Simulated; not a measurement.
Structure relaxation of BrF3

These are results of DFT PBE, scalar-relativistic, plane waves, PAW, not measurements. Cutoff 420 eV, Γ-centred k mesh, Gaussian smearing, no spin polarisation in the final step.

BrF3 was placed on the TiAl3 (D0_22) structure type (I4/mmm, No. 139), with Br in place of Ti, F in place of Al, at a guessed volume.

```
Br F
1.0
    -1.93263    1.93263    4.31703
     1.93263   -1.93263    4.31703
     1.93263    1.93263   -4.31703
Br F
1 3
Direct
  0.00000 0.00000 0.00000
  0.50000 0.50000 0.00000
  0.25000 0.75000 0.50000
  0.75000 0.25000 0.50000
```

Cell and atoms relax at zero pressure; the relaxation can't lower the symmetry of the start. After a coarse first stage the cell is made exact in the group found at 0.06 Å.

The zero of energy is the elements' standard structures at the same level (F₂ as a molecule); no fitted shifts are applied.

Q: Which crystal results?

A: It keeps I4/mmm (No. 139). The result has the TiAl3 (D0_22) structure. Conventional cell: a = 3.602 Å, c = 7.019 Å. Br is coordinated by 12 F at 2.51–2.55 Å; F on Wyckoff site b (1 atom of the primitive cell) has 8 F at 2.51 Å and 4 Br at 2.55 Å; around F on Wyckoff site d (2 atoms of the primitive cell) lie 4 Br at 2.51 Å and 8 F at 2.51–2.55 Å.

```cif
data_structure
_symmetry_space_group_name_H-M 'I4/mmm'
_symmetry_Int_Tables_number 139
_cell_length_a 3.6023
_cell_length_b 3.6023
_cell_length_c 7.0188
_cell_angle_alpha 90.000
_cell_angle_beta 90.000
_cell_angle_gamma 90.000
_cell_volume 91.08
loop_
_atom_site_label
_atom_site_type_symbol
_atom_site_symmetry_multiplicity
_atom_site_Wyckoff_symbol
_atom_site_fract_x
_atom_site_fract_y
_atom_site_fract_z
_atom_site_occupancy
Br1 Br 2 a 0.00000 0.00000 0.00000 1
F1 F 2 b 0.50000 0.50000 0.00000 1
F2 F 4 d 0.50000 0.00000 0.25000 1
```

Q: What are its volume, energy, density and gap?

A: The volume per atom is 11.39 Å³, the density is 4.99 g/cm³ and the energy over the elements is 0.11 eV/atom. The gap on the 18×18×18 mesh is 0 eV (a metal).

The final run used a 18×18×18 mesh on its 4-atom cell and 0.10 eV smearing. For metals, differences of a few meV/atom aren't resolved. A structure relaxed within its symmetry needn't be a true minimum. The steps took of the order of 2.5 core-minutes in all.